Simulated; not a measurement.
TbSe (F-43m)

Level of theory: DFT PBE, scalar-relativistic, plane waves, PAW, and for the lanthanide a 4f-in-core norm-conserving potential.

Settings: cutoff 690 eV, Γ-centred mesh 16×16×16 on the computed 2-atom cell, Gaussian smearing of 0.10 eV; no spin polarisation.

The structure is relaxed at this level of theory with its symmetry kept, and needn't be the ground state of this composition.

```cif
data_structure
_symmetry_space_group_name_H-M 'P 1'
_symmetry_Int_Tables_number 1
_cell_length_a 4.5373
_cell_length_b 4.5373
_cell_length_c 4.5373
_cell_angle_alpha 60.000
_cell_angle_beta 60.000
_cell_angle_gamma 60.000
_cell_volume 66.05
loop_
_atom_site_label
_atom_site_type_symbol
_atom_site_fract_x
_atom_site_fract_y
_atom_site_fract_z
_atom_site_occupancy
Tb1 Tb 0.00000 0.00000 0.00000 1
Se1 Se 0.25000 0.25000 0.25000 1
```

* Space group: F-43m (No. 216)
* Volume per atom: 33.03 Å³
* Kohn–Sham band gap: none (metal)
* Density of states at the Fermi level: 1.2 states/eV per cell

Spin-orbit coupling is left out, which matters for the bands of heavy elements.

Another cell of TbSe relaxed alike, in Fm-3m, lies 0.43 eV/atom lower, so this cell isn't the stable form at this level.

The cell was found from a structure generator's guess, not taken from experiment.

The lanthanide is trivalent by construction, without f bands, f moments or other valences.

Wall times with 2 atoms in the input, where recorded: PBE single point, 89 s; PBE cell relaxation (2 runs), 43 s to 2.8 min each. They ran on one thread of Intel Xeon Platinum 8375C (Ice Lake). Launch command: `dft run input.yaml --threads 1 --pin off --max-ram 2560MiB --backend cpu --events-out ev --progress --plain --runs-dir out`. This isn't a like-for-like benchmark. The hosts were shared with other jobs. The program was a development build.
